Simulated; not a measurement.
**C(111) with F on 25 % of the top atoms and H on the rest: bands and core levels**

Wanted: the XPS lines and the band structure of C(111) with F on 25 % of the top atoms and H on the rest.

Main program and level: unnamed code; DFT, PBE, plane-wave PAW, default files, scalar-relativistic.

**1. Set-up**

The cell holds 32 atoms: 1 F, 7 H and 24 C. Its edges and angles: a = 5.044 Å, b = 5.044 Å, c = 21.024 Å, α = 90.0°, β = 90.0°, γ = 60.0°. It derives from C. How the cell was made: terminated face; group: F; share of top atoms: 0.25; rest: H; oxygen in back bonds: 0; lower face: H. Regions: ad, 4 atoms (1 F and 3 H); L1, 4 atoms (4 C); L2, 4 atoms (4 C); L3, 4 atoms (4 C); mid, 4 atoms (4 C); rest, 12 atoms (8 C and 4 H). Vacuum lies along c.

**2. Relaxing the atoms**

The cut or typed positions aren't at rest, and spectra shift with geometry, so the relaxation comes first. 12 atoms are held to stand for the bulk. A dipole correction cancels the field between unlike faces.

Contents of input.yaml:

```yaml
crystal:
  lattice:
    - [5.044499777, 0.0, 0.0]
    - [2.5222498885, 4.3686649563, 0.0]
    - [0.0, 0.0, 21.0236689229]
  atoms:
    - { symbol: F, position: [0.0, 0.0, 0.667041941] }
    - { symbol: H, position: [0.5, 0.0, 0.654674927] }
    - { symbol: H, position: [0.0, 0.5, 0.654674927] }
    - { symbol: H, position: [0.5, 0.5, 0.654674927] }
    - { symbol: C, position: [0.0, 0.0, 0.606158182] }
    - { symbol: C, position: [0.5, 0.0, 0.606158182] }
    - { symbol: C, position: [0.0, 0.5, 0.606158182] }
    - { symbol: C, position: [0.5, 0.5, 0.606158182] }
    - { symbol: C, position: [0.833333333, 0.333333333, 0.581669016] }
    - { symbol: C, position: [0.333333333, 0.333333333, 0.581669016] }
    - { symbol: C, position: [0.833333333, 0.833333333, 0.581669016] }
    - { symbol: C, position: [0.333333333, 0.833333333, 0.581669016] }
    - { symbol: C, position: [0.833333333, 0.333333333, 0.50820152] }
    - { symbol: C, position: [0.333333333, 0.333333333, 0.50820152] }
    - { symbol: C, position: [0.833333333, 0.833333333, 0.50820152] }
    - { symbol: C, position: [0.333333333, 0.833333333, 0.50820152] }
    - { symbol: C, position: [0.166666667, 0.166666667, 0.483712355] }
    - { symbol: C, position: [0.666666667, 0.166666667, 0.483712355] }
    - { symbol: C, position: [0.166666667, 0.666666667, 0.483712355] }
    - { symbol: C, position: [0.666666667, 0.666666667, 0.483712355] }
    - { symbol: C, position: [0.166666667, 0.166666667, 0.410244859] }
    - { symbol: C, position: [0.666666667, 0.166666667, 0.410244859] }
    - { symbol: C, position: [0.166666667, 0.666666667, 0.410244859] }
    - { symbol: C, position: [0.666666667, 0.666666667, 0.410244859] }
    - { symbol: C, position: [0.0, 0.0, 0.385755694] }
    - { symbol: C, position: [0.5, 0.0, 0.385755694] }
    - { symbol: C, position: [0.0, 0.5, 0.385755694] }
    - { symbol: C, position: [0.5, 0.5, 0.385755694] }
    - { symbol: H, position: [0.0, 0.0, 0.332958059] }
    - { symbol: H, position: [0.5, 0.0, 0.332958059] }
    - { symbol: H, position: [0.0, 0.5, 0.332958059] }
    - { symbol: H, position: [0.5, 0.5, 0.332958059] }
kpoints:
  mp_grid: { grid: [6, 6, 1] }
scf:
  occupations: { method: fermi_dirac, width: 0.02 }
  n_extra_bands: 23
hamiltonian:
  xc: pbe
  pseudopotentials: { kind: paw }
output:
  forces: true
  write_potential: true
  volumetric_format: []
efield:
  axis: 3
  dipole_correction: true
relax:
  f_tol: 0.03
  max_steps: 70
  constraints: [{ sites: [20, 21, 22, 23, 24, 25, 26, 27, 28, 29, 30, 31] }]
```

On the command line:

```bash
$ dft run input.yaml --threads 4 --pin off --max-ram 11264MiB --backend cpu --events-out ev --progress --plain --runs-dir out
```

Numbers of over 12 decimals in the logs are rounded to 6 here.

The program printed:

```text
scf.n_extra_bands = 23 over 55 filled bands (N_el = 110.0): the run solves 78 bands
Engine: dft, aarch64-unknown-linux-gnu
Pseudopotentials: kind: paw
Pseudopotential: F, paw, valence charge 7, recommended cutoff 420 eV (normal), F.paw
Pseudopotential: H, paw, valence charge 1, recommended cutoff 420 eV (normal), H.paw
Pseudopotential: C, paw, valence charge 4, recommended cutoff 420 eV (normal), C.paw
Functional definition: PBE
  parameter kappa = 0.804
  parameter beta = 0.066725
  exchange = pbe_x(kappa = kappa, mu = beta*pi^2/3)
  correlation = pbe_c(beta = beta)
Crystal: 32 atoms, lattice volume = 463.314 Å³
Basis set: ecut = 420 eV, 9137 PW (Γ), exchange–correlation on 72×72×288 points (8 copies of the dense FFT grid, shifted against one another)
Bands: 78, of which v1, the nominal top of the filled ones, is band 55 counted from 1 (54 counted from 0)
Symmetry: 6 space group operations
Space group: P3m1 (ITA 156), of the structure as read, at distance tolerance 7.7e-5 Å
k-points: 7 of 36 (time reversal used)
Non-local potential: F, projectors of the file, l = 0: 2, l = 1: 2, l = 2: 1
Non-local potential: H, projectors of the file, l = 0: 2, l = 1: 1
Non-local potential: C, projectors of the file, l = 0: 2, l = 1: 2, l = 2: 1
PAW form: soft (Blöchl's): semilocal exchange-correlation on the pseudo side does not see the compensation charge
PAW one-centre angular grid: F, 110 points (default); XC on 64 Gauss nodes
PAW one-centre angular grid: H, 110 points (default); XC on 64 Gauss nodes
PAW one-centre angular grid: C, 110 points (default); XC on 64 Gauss nodes
Initial density: superposition of atomic densities (neutral atoms: chi_scale 0, normalization atom), corrected by the library's trained network
Initial wavefunctions: pseudopotential atomic-orbital guess
Functional: x = pbe(κ = 0.804, μ = 0.219515), c = pbe(β = 0.066725)
SCF iter   1: F=—  HF=-6939.944091 eV  |F-HF|=—  |Δ(HF+E_count)|=         —  Δρ=3.27e-3  dr2=1.78e-1  ethr=1.77e-3  p=0.028 e·Å  D=1.09e-2 V/Å  ΔV_dip=-0.23 eV  dr2_dipole=4.41e-2  V_vac-E_F(+/−)=2.73/2.96 eV  ⟨swp⟩=15.3  Hψ=4532  notcnv=0  defer=47
efield: sawtooth ramp at fractional position 0.9500 (placed from the atoms, in the widest stretch of the axis that holds none; the zero of the levels goes with the place), width 0.1000; the density the first Hamiltonian is built on has a dipole p = 0.028 e·Å; the dipole correction subtracts the counter field D = 1.09e-2 V/Å, which shifts the + side's vacuum level by -0.23 eV against the − side's; the planar-averaged density in the ramp window peaks in size at 1.3e-4 e/Å³
preconditioner: auto → Resta (q_TF=auto, 2.147 Å⁻¹)  ε∞=2.3  [insulator: Δε(μ)=3.432 eV  Ē_g=15.657 eV  σ=0.020 eV  W_gap=1.00  n_scr=80 (ndim 8)  ℏωp=18.1 eV  f_vac=0.574  D(μ)=0.00/eV (n_scr^D=0)  ε∞_Penn≈2.3  vacuum switching on, ρ_ref=1.8e-2 e/Å³]
SCF iter   2: F=—  HF=-6939.910041 eV  |F-HF|=—  |Δ(HF+E_count)|=   3.40e-2  Δρ=2.40e-3  dr2=2.26e-2  ethr=1.62e-4  p=-0.086 e·Å  D=-3.35e-2 V/Å  ΔV_dip=0.70 eV  dr2_dipole=1.16e-3  V_vac-E_F(+/−)=3.14/2.44 eV  ⟨swp⟩=3.4  Hψ=932  notcnv=0  defer=122
SCF iter   3: F=—  HF=-6939.909453 eV  |F-HF|=—  |Δ(HF+E_count)|=   5.89e-4  Δρ=1.15e-3  dr2=5.00e-3  ethr=2.05e-5  p=-0.072 e·Å  D=-2.83e-2 V/Å  ΔV_dip=0.59 eV  dr2_dipole=1.47e-4  V_vac-E_F(+/−)=2.97/2.38 eV  ⟨swp⟩=3.3  Hψ=751  notcnv=0  defer=122
SCF iter   4: F=—  HF=-6939.910264 eV  |F-HF|=—  |Δ(HF+E_count)|=   8.11e-4  Δρ=2.11e-4  dr2=2.57e-4  ethr=4.55e-6  p=-0.085 e·Å  D=-3.31e-2 V/Å  ΔV_dip=0.70 eV  dr2_dipole=1.17e-5  V_vac-E_F(+/−)=2.92/2.22 eV  ⟨swp⟩=4.4  Hψ=953  notcnv=0  defer=122
SCF iter   5: F=—  HF=-6939.910255 eV  |F-HF|=—  |Δ(HF+E_count)|=   8.57e-6  Δρ=8.40e-5  dr2=2.74e-5  ethr=2.33e-7  p=-0.083 e·Å  D=-3.26e-2 V/Å  ΔV_dip=0.69 eV  dr2_dipole=9.95e-7  V_vac-E_F(+/−)=2.90/2.22 eV  ⟨swp⟩=2.1  Hψ=881  notcnv=0  defer=122
SCF iter   6: F=-6939.910270 eV  HF=-6939.910271 eV  |F-HF|=1.24e-6  |Δ(HF+E_count)|=   1.56e-5  Δρ=3.81e-5  dr2=4.29e-6  ethr=2.05e-8  p=-0.084 e·Å  D=-3.27e-2 V/Å  ΔV_dip=0.69 eV  dr2_dipole=2.90e-8  V_vac-E_F(+/−)=2.91/2.22 eV  ⟨swp⟩=12.0  Hψ=5228  notcnv=0
SCF 1 converged in 6 iterations: F = -6939.910270 eV  dr2 = 4.29e-6
  greatest PAW one-centre occupation: 0.933 electrons in one spin orbital (limit 2), on the F atom at site 0 (counted from 0), in its partial waves of l = 0
relax step   1: F+E_penalty+E_count = -6939.91026964 eV  Δ(F+E_penalty+E_count) = +0.000e0 eV  max|allowed force component| = 5.623e0 eV/Å  Δτ_max = 0.0000 Å  (6 SCF iters, dr2 threshold 2.25e-5 eV, accepted)
Initial density: handed on by an earlier stage of this run
Initial wavefunctions: those handed on with the density
iter 1 solved again at ethr=1.10e-4 eV; its pass at ethr=3.10e-3 eV (dr2=1.21e-1 eV) is discarded
SCF iter   1: F=—  HF=-6940.527612 eV  |F-HF|=—  |Δ(HF+E_count)|=         —  Δρ=7.80e-3  dr2=1.16e-1  ethr=1.10e-4  p=-0.084 e·Å  D=-3.27e-2 V/Å  ΔV_dip=0.69 eV  dr2_dipole=1.99e-3  V_vac-E_F(+/−)=2.90/2.22 eV  ⟨swp⟩=2.0  Hψ=2017  notcnv=0  defer=116
efield: sawtooth ramp at fractional position 0.9500 (handed on by an earlier solve), width 0.1000; the density the first Hamiltonian is built on has a dipole p = -0.084 e·Å; the dipole correction subtracts the counter field D = -3.27e-2 V/Å, which shifts the + side's vacuum level by +0.69 eV against the − side's; the planar-averaged density in the ramp window peaks in size at 4.1e-6 e/Å³
preconditioner: auto → Resta (q_TF=auto, 2.147 Å⁻¹)  ε∞=2.4  [insulator: Δε(μ)=2.863 eV  Ē_g=15.391 eV  σ=0.020 eV  W_gap=1.00  n_scr=80 (ndim 8)  ℏωp=18.1 eV  f_vac=0.577  D(μ)=0.00/eV (n_scr^D=0)  ε∞_Penn≈2.4  vacuum switching on, ρ_ref=1.7e-2 e/Å³]
SCF iter   2: F=—  HF=-6940.497105 eV  |F-HF|=—  |Δ(HF+E_count)|=   3.05e-2  Δρ=3.24e-3  dr2=1.50e-2  ethr=1.06e-4  p=-0.108 e·Å  D=-4.22e-2 V/Å  ΔV_dip=0.89 eV  dr2_dipole=3.44e-4  V_vac-E_F(+/−)=3.11/2.22 eV  ⟨swp⟩=3.4  Hψ=892  notcnv=0  defer=116
SCF iter   3: F=—  HF=-6940.494678 eV  |F-HF|=—  |Δ(HF+E_count)|=   2.43e-3  Δρ=7.69e-4  dr2=1.12e-3  ethr=1.36e-5  p=-0.122 e·Å  D=-4.77e-2 V/Å  ΔV_dip=1.00 eV  dr2_dipole=1.29e-5  V_vac-E_F(+/−)=3.22/2.22 eV  ⟨swp⟩=3.1  Hψ=993  notcnv=0  defer=116
SCF iter   4: F=—  HF=-6940.494597 eV  |F-HF|=—  |Δ(HF+E_count)|=   8.14e-5  Δρ=2.14e-4  dr2=8.08e-5  ethr=9.09e-8  p=-0.121 e·Å  D=-4.71e-2 V/Å  ΔV_dip=0.99 eV  dr2_dipole=1.96e-6  V_vac-E_F(+/−)=3.21/2.22 eV  ⟨swp⟩=12.0  Hψ=5448  notcnv=0
[...]
SCF iter   2: F=—  HF=-6940.633757 eV  |F-HF|=—  |Δ(HF+E_count)|=   6.78e-5  Δρ=6.42e-5  dr2=8.02e-6  ethr=5.53e-8  p=-0.162 e·Å  D=-6.34e-2 V/Å  ΔV_dip=1.33 eV  dr2_dipole=3.28e-7  V_vac-E_F(+/−)=3.57/2.24 eV  ⟨swp⟩=2.1  Hψ=889  notcnv=0  defer=125
SCF iter   3: F=—  HF=-6940.633757 eV  |F-HF|=—  |Δ(HF+E_count)|=   4.20e-7  Δρ=2.51e-5  dr2=1.46e-6  ethr=7.30e-9  p=-0.163 e·Å  D=-6.36e-2 V/Å  ΔV_dip=1.34 eV  dr2_dipole=6.98e-8  V_vac-E_F(+/−)=3.58/2.24 eV  ⟨swp⟩=2.0  Hψ=775  notcnv=0  defer=125
SCF iter   4: F=—  HF=-6940.633757 eV  |F-HF|=—  |Δ(HF+E_count)|=   3.44e-8  Δρ=6.81e-6  dr2=1.39e-7  ethr=1.33e-9  p=-0.163 e·Å  D=-6.35e-2 V/Å  ΔV_dip=1.34 eV  dr2_dipole=2.33e-8  V_vac-E_F(+/−)=3.57/2.24 eV  ⟨swp⟩=2.0  Hψ=806  notcnv=0  defer=125
SCF iter   5: F=-6940.633757 eV  HF=-6940.633757 eV  |F-HF|=2.38e-9  |Δ(HF+E_count)|=   1.90e-8  Δρ=1.74e-6  dr2=9.22e-9  ethr=9.09e-11  p=-0.163 e·Å  D=-6.36e-2 V/Å  ΔV_dip=1.34 eV  dr2_dipole=5.29e-12  V_vac-E_F(+/−)=3.58/2.24 eV  ⟨swp⟩=10.0  Hψ=3861  notcnv=0
SCF 7 converged in 5 iterations: F = -6940.633757 eV  dr2 = 9.22e-9
relax step   7: F+E_penalty+E_count = -6940.63375698 eV  Δ(F+E_penalty+E_count) = -1.144e-4 eV  max|allowed force component| = 1.379e-3 eV/Å  Δτ_max = 0.0014 Å  (5 SCF iters, accepted)
NSCF: frozen V_eff on 7 k-points
the band table was solved once a step of the walk had ended and its energy, with any forces and stress, was formed, with the checks that follow a solve (4118 applications of the Hamiltonian). They found nothing against the state; the energy, forces and stress were not computed again (output.eigenvalues in the input reference)
WARN: The output density's exchange-correlation potential varies sharply where the density is thin. Do not read a vacuum level from v_tot or v_xc, or from such a field of the output density. On a cell that repeats whose density bears no net charge and no dipole along the vacuum's axis use v_es (v_loc + v_h of the components); under efield.dipole_correction with no amplitude use v_es + v_field, which holds any externa [...]
SCF converged after 5 iterations
Free energy (F): -6940.633757 eV
Harris-Foulkes:  -6940.633757 eV  (|F-HF|=2.38e-9)
Internal energy: -6940.633757 eV  (E = F + TS)
E sigma→0 (E₀):  -6940.633757 eV
Fermi energy:    2.582896 eV
Dipole field:    D = -0.063559 V/Å  (p = -0.162737 e·Å, saw-weighted, corrected)
Work function:   Φ+ = 3.5755 eV   Φ− = 2.2394 eV
Levels:          The Fermi level and band energies are counted from a zero that moves with the ramp; work functions are not
--- Per-component energies (eV) ---
  E_band       = -809.786019
  E_kinetic    = 2510.986347
  E_local      = -78607.053623  (includes V_loc(G=0)·N_el)
  E_nonlocal   = 725.728470
  E_hartree    = 38210.816876
  E_xc         = -1309.455841
  E_vxc        = -1631.272315  (∫ρ·V_xc dr)
  E_paw        = -2585.645256  (= ΣΔE_a)
  E_vpaw       = -230.655855  (= ΣTr[D̂ρ^β])
  E_aug_tail   = -0.007178  (compensation charges beyond the density's cutoff)
  E_efield     = 0.005172  (sawtooth field / dipole correction)
  E_vefield    = 0.845265  (∫n·V_field dr)
  E_ewald      = 34113.991276
  E_smearing   = -0.000000  (= −TS)
  E_closure    = -0.000000  (closes the sum)
  Σ components = -6940.633757   (vs F -6940.633757, Δ=0.00e0)
--- Forces (eV/Å), atoms counted from 1 ---
  atom   1  F     -0.00000000     0.00000000     0.00039200
  atom   2  H      0.00000000     0.00039423    -0.00014126
  atom   3  H      0.00034142    -0.00019712    -0.00014126
  atom   4  H     -0.00034142    -0.00019712    -0.00014126
  atom   5  C     -0.00000000    -0.00000000    -0.00098300
  atom   6  C      0.00000000    -0.00000009    -0.00031914
  atom   7  C     -0.00000008     0.00000005    -0.00031914
  atom   8  C      0.00000008     0.00000005    -0.00031914
  atom   9  C      0.00000000     0.00007998     0.00028891
  atom  10  C     -0.00000000     0.00000000    -0.00023286
  atom  11  C     -0.00006926    -0.00003999     0.00028891
  atom  12  C      0.00006926    -0.00003999     0.00028891
  atom  13  C      0.00000000    -0.00084431    -0.00033116
  atom  14  C      0.00000000    -0.00000000     0.00022986
  atom  15  C      0.00073119     0.00042215    -0.00033116
  atom  16  C     -0.00073119     0.00042215    -0.00033116
  atom  17  C      0.00013257     0.00007654    -0.00027948
  atom  18  C     -0.00013257     0.00007654    -0.00027948
  atom  19  C     -0.00000000    -0.00015307    -0.00027948
  atom  20  C      0.00000000     0.00000000     0.00137943
  atom  21  C     -0.00458568    -0.00264754    -0.89928983
  atom  22  C      0.00458568    -0.00264754    -0.89928983
  atom  23  C     -0.00000000     0.00529508    -0.89928983
  atom  24  C     -0.00000000    -0.00000000    -0.86014034
  atom  25  C      0.00000000     0.00000000     0.76952008
  atom  26  C      0.00000000     0.00186198     0.78024251
  atom  27  C      0.00161252    -0.00093099     0.78024251
  atom  28  C     -0.00161252    -0.00093099     0.78024251
  atom  29  H      0.00000000    -0.00000000     0.11144217
  atom  30  H      0.00000000    -0.00153671     0.11269981
  atom  31  H     -0.00133083     0.00076836     0.11269981
  atom  32  H      0.00133083     0.00076836     0.11269981
  max |Σ_I F_I| component: 2.18e-4 eV/Å
--- Band table (eV; the first three rows and the last of 7) ---
  k-point 0: bands = [... 51 lower, 0.0910, 0.0910, 1.1293, 1.1293, 4.0227, 5.1559, 5.5885, 6.3449, ... 19 higher]
  k-point 1: bands = [... 51 lower, -0.3583, -0.2148, 0.4201, 0.8721, 4.1893, 5.3314, 5.7791, 6.3628, ... 19 higher]
  k-point 2: bands = [... 51 lower, -1.1790, -0.9377, -0.4513, 0.2224, 4.6733, 5.7604, 6.2352, 6.3669, ... 19 higher]
  k-point 6: bands = [... 51 lower, -2.1377, -0.8880, -0.6473, -0.5711, 5.9605, 5.9631, 5.9636, 6.6868, ... 19 higher]
--- Relaxed structure (7 steps of the walk, 6 accepted, 0 SCFs on fresh bases) ---
  F+E_penalty+E_count = -6940.63375698 eV   max|allowed force component| = 1.379e-3 eV/Å
  atoms:
    - { symbol: F, position: [8.502589731660403e-19, 0, 0.672555] }
    - { symbol: H, position: [0.499680, 0.000640209, 0.658103] }
    - { symbol: H, position: [0.000640209, 0.499680, 0.658103] }
    - { symbol: H, position: [0.499680, 0.499680, 0.658103] }
    - { symbol: C, position: [-2.2894226761009055e-19, 0, 0.604674] }
    - { symbol: C, position: [0.499548, 0.000903317, 0.605701] }
    - { symbol: C, position: [0.000903317, 0.499548, 0.605701] }
    - { symbol: C, position: [0.499548, 0.499548, 0.605701] }
    - { symbol: C, position: [0.832806, 0.334389, 0.582198] }
    - { symbol: C, position: [0.333333, 0.333333, 0.582073] }
    - { symbol: C, position: [0.832806, 0.832806, 0.582198] }
    - { symbol: C, position: [0.334389, 0.832806, 0.582198] }
    - { symbol: C, position: [0.833545, 0.332910, 0.508259] }
    - { symbol: C, position: [0.333333, 0.333333, 0.508310] }
    - { symbol: C, position: [0.833545, 0.833545, 0.508259] }
    - { symbol: C, position: [0.332910, 0.833545, 0.508259] }
    - { symbol: C, position: [0.166726, 0.166726, 0.483760] }
    - { symbol: C, position: [0.666547, 0.166726, 0.483760] }
    - { symbol: C, position: [0.166726, 0.666547, 0.483760] }
    - { symbol: C, position: [0.666667, 0.666667, 0.483889] }
    - { symbol: C, position: [0.166667, 0.166667, 0.410245] }
    - { symbol: C, position: [0.666667, 0.166667, 0.410245] }
    - { symbol: C, position: [0.166667, 0.666667, 0.410245] }
    - { symbol: C, position: [0.666667, 0.666667, 0.410245] }
    - { symbol: C, position: [0.0, 0.0, 0.385756] }
    - { symbol: C, position: [0.5, 0.0, 0.385756] }
    - { symbol: C, position: [0.0, 0.5, 0.385756] }
    - { symbol: C, position: [0.5, 0.5, 0.385756] }
    - { symbol: H, position: [0.0, 0.0, 0.332958] }
    - { symbol: H, position: [0.5, 0.0, 0.332958] }
    - { symbol: H, position: [0.0, 0.5, 0.332958] }
    - { symbol: H, position: [0.5, 0.5, 0.332958] }
```

Run time: 47 s. Hardware: 4 threads of Arm Neoverse V1, shared host; peak memory 1.1 GiB; 3.1 min of CPU time.

Relaxation path:

```
step  energy less that of the first step (eV)  largest force component (eV/Å)
   1                                   0.0000                          5.6233
   2                                  -0.5843                          2.7983
   3                                  -0.7108                          0.8395
   4                                  -0.6538                          1.0417
   5                                  -0.7229                          0.1385
   6                                  -0.7234                          0.0324
   7                                  -0.7235                          0.0014
```

Relaxation step 4 was tried and not accepted.

Forces are held to the 6 operations that the run works with; a distortion that breaks them can't arise in this run.

The atoms that moved most (Å):

```
atom      dx      dy      dz  length
  F1   0.000   0.000   0.116   0.116
  H2   0.000   0.003   0.072   0.072
  H3   0.002  -0.001   0.072   0.072
  H4  -0.002  -0.001   0.072   0.072
  C5   0.000   0.000  -0.031   0.031
  C9   0.000   0.005   0.011   0.012
 C12   0.004  -0.002   0.011   0.012
 C11  -0.004  -0.002   0.011   0.012
```

Numbers from this step:

```yaml
free_energy: -6940.6338 eV
fermi_energy: 2.583 eV
symmetry_operations: 6
gap_on_the_k_mesh: 2.893 eV
ionisation_potential_upper_face: 5.029 eV
upper_vacuum_level_less_the_lowest_empty_level_kohn_sham_affinity: 2.136 eV
ionisation_potential_lower_face: 3.693 eV
```

The relaxation ends 23 meV an atom lower, with a largest force component of 0.0014 eV/Å on the free atoms.

(Part 1 of 4 ends here.)

[Logs are printed without paths, hosts, clocks, repeated set-up lines and the standing remarks that a program may print on its own settings, such as how far it seeks lower states.]

[Hosts, paths, dates, database ids (printed as entryN), source tags and the programs' standing remarks are cut or masked in the printed files.]

[Maps of the electrostatic potential energy from the program leave out the sawtooth potential of an applied field or a dipole correction, so their vacuum need not be flat; work functions include it.]
